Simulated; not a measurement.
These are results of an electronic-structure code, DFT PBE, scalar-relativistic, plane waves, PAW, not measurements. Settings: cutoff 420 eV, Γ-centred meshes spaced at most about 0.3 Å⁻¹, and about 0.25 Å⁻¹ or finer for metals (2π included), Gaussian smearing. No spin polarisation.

Each guess is relaxed in cell and atoms at zero pressure, on a coarse mesh first where it starts far from rest and then on a converged one. The steps can't lower the symmetry of the start, but it can rise. Energies are static (0 K, no zero-point motion).

Two unrelaxed guesses for Ga2SnO3:

A.

Space group P6/mmm (No. 191). a = 5.728 Å, b = 5.728 Å, c = 3.176 Å, α = 90.00°, β = 90.00°, γ = 120.00°
```csv
atom,site,symmetry,x,y,z
Ga,2c,-6m2,0.3333,0.6667,0.0000
Sn,1a,6/mmm,0.0000,0.0000,0.0000
O,3g,mmm,0.5000,0.0000,0.5000
```

B.

Space group P-3m1 (No. 164). a = 3.337 Å, b = 3.337 Å, c = 8.518 Å, α = 90.00°, β = 90.00°, γ = 120.00°
| atom | site | symmetry | x | y | z |
| --- | --- | --- | --- | --- | --- |
| Ga | 2d | 3m. | 0.3333 | 0.6667 | 0.1647 |
| Sn | 1b | -3m. | 0.0000 | 0.0000 | 0.5000 |
| O | 2d | 3m. | 0.3333 | 0.6667 | 0.6650 |
| O | 1a | -3m. | 0.0000 | 0.0000 | 0.0000 |

Question: Where do they end, and which end is lower?

Answer: B ends lower, by 0.49 eV/atom. A: P6/mmm at 15.0 Å³/atom → P6/mmm at 13.0 Å³/atom; B: P-3m1 at 13.7 Å³/atom → P-3m1 at 17.2 Å³/atom. Counting O atoms around Ga and Sn (those within 1.25 times the shortest such distance or 1.15 times the sum of covalent radii, 1.27 where that leaves under three; a plus sign parts nearer from farther groups; the shortest distance is added where it exceeds 1.18 times the sum of covalent radii), the end of A has Ga 6, Sn 12 from 3.2 Å and the end of B has Ga 3+3, Sn 6+6 from 4.6 Å. End of A. Conventional cell: a = 5.653 Å, c = 2.822 Å. Around Ga lie 6 O at 2.16 Å; Sn has 2 Sn at 2.82 Å and 12 O at 3.16 Å; O has 4 Ga at 2.16 Å, 6 O at 2.82–2.83 Å and 4 Sn at 3.16 Å. End of B. Conventional cell: a = 3.048 Å, c = 12.855 Å. Ga has 3 O at 1.91 Å and 3 O at 2.26 Å; Sn is surrounded by 6 Sn at 3.05 Å; O on a site of symmetry 3m is surrounded by 3 Ga at 1.91 Å; 1 more site not described.

Ends held by symmetry can be saddle points. No dispersion correction is applied, so the spacing and binding between layers, chains or molecules are poorly described (P-3m1), and this can change margins and order among such cells.
